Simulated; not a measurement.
SrTiO3: ⁸⁷Sr NMR of the central transition

Cell: a structure deposited in the COD, ions relaxed with PBE at fixed cell.

Space group I4/mcm (No. 140); a = 5.5110, c = 7.7960 Å.

```csv
site,Wyckoff,site symmetry,x,y,z
Sr,4b,-42m,0.0000,0.5000,0.2500
Ti,4c,4/m..,0.0000,0.0000,0.0000
O5,4a,422,0.0000,0.0000,0.2500
O7,8h,m.2m,0.2283,0.7283,0.0000
```

One atom of each set is listed; the run and its k-mesh use a cell of 10 atoms with edges of 5.51, 5.51, 5.51 Å.

Level of theory: DFT, r2SCAN, plane waves and PAW, scalar-relativistic, 500 eV cutoff, Γ-centred 8×8×8 k-points, Fermi–Dirac smearing 0.02 eV.

⁸⁷Sr has I = 9/2 and Q = 305.0 mb (Pyykkö 2018); at 7.05 T its Larmor frequency is ν₀ = 13.1 MHz. Only the quadrupole interaction is simulated: positions count from each site's isotropic chemical shift, and J coupling is left out, as are shift anisotropy and dipolar coupling, which fast spinning averages.

**Question.** Simulate the second-order pattern (fast magic-angle spinning, Gaussian broadening 0.6 kHz) of site Sr (12 O at 2.64–2.88 Å).

**Answer.** The calculation gives C_Q = -11.0 MHz and η = 0.00, so ν_Q = 0.456 MHz and the centre of gravity lies at -978 ppm (-12.8 kHz).

```
offset (kHz)  height
      -33.29       0
      -32.51       0
      -31.73       3
      -30.94       4
      -30.16       4
      -29.38       4
      -28.60       4
      -27.82       5
      -27.03       5
      -26.25       5
      -25.47       5
      -24.69       5
      -23.91       5
      -23.12       5
      -22.34       5
      -21.56       6
      -20.78       7
      -20.00      70
      -19.21      68
      -18.43      47
      -17.65      40
      -16.87      35
      -16.09      34
      -15.31      32
      -14.52      32
      -13.74      31
      -12.96      31
      -12.18      31
      -11.40      32
      -10.61      33
       -9.83      34
       -9.05      36
       -8.27      38
       -7.49      42
       -6.70      48
       -5.92      60
       -5.14     100
       -4.36      66
       -3.58       0
       -2.79       0
```

An axis of threefold or higher order runs through Sr, so V_zz lies along it and η is zero.

Without spin–orbit coupling (the program notes it for Sr) the gradients can shift by some per cent, and by up to a factor of two, as the program warns.

Hardware: 4 threads of AMD EPYC 9R45 (Zen 5) (x86_64; 16 cores open to the job, memory cap 8.0 GiB, no GPU), a shared host with a load of 0.3 a core. Wall time 5.2 s, CPU time 19 s, peak memory 1.1 GiB.
